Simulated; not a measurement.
Two states of EuCl2

```
Eu Cl
1.0
     3.49001    3.49001    0.00000
    -3.49001    3.49001    0.00000
     0.00000    0.00000    6.98001
Eu Cl
2 4
Direct
  0.00000 0.00000 0.00000
  0.50000 0.50000 0.50000
  0.50000 0.00000 0.25000
  0.00000 0.50000 0.75000
  0.50000 0.00000 0.75000
  0.00000 0.50000 0.25000
```

The numbers come from plane-wave PAW DFT: PBE, 420 eV, 4×4×3 (shifted by 0.5, 0.5, 0 steps) k points, fermi-dirac occupations (width 0.1 eV). Nothing was relaxed.

State A: Eu1 up, Eu2 down (collinear spin). State B: Eu1 up, Eu2 up (collinear spin).

Problem. Compare the two self-consistent states.

Solution. They are level within 1 meV an atom.

```json
{"state": "A", "free energy (meV/atom)": "0.5", "largest moment in a small sphere (μB)": "6.88", "net moment (μB/cell)": "0.00", "gap on mesh (eV)": "1.52", "pressure (GPa)": "0.2", "largest force (eV/Å)": "0.00"}
{"state": "B", "free energy (meV/atom)": "0.0", "largest moment in a small sphere (μB)": "6.88", "net moment (μB/cell)": "14.00", "gap on mesh (eV)": "1.32", "pressure (GPa)": "0.2", "largest force (eV/Å)": "0.00"}
```

Origin: a known structure type with other elements, at an estimated volume, so it need not be a known compound. Caveats: an odd or shifted mesh can miss the band edges, so this level's true gap may be smaller; f shells without a U or exact exchange are poorly placed.

Timing: of two timed runs behind this (inputs of 6 atoms), the shorter needed 36 s of wall time and the longer 50 s, on one thread (processor not recorded). The program was a development build.
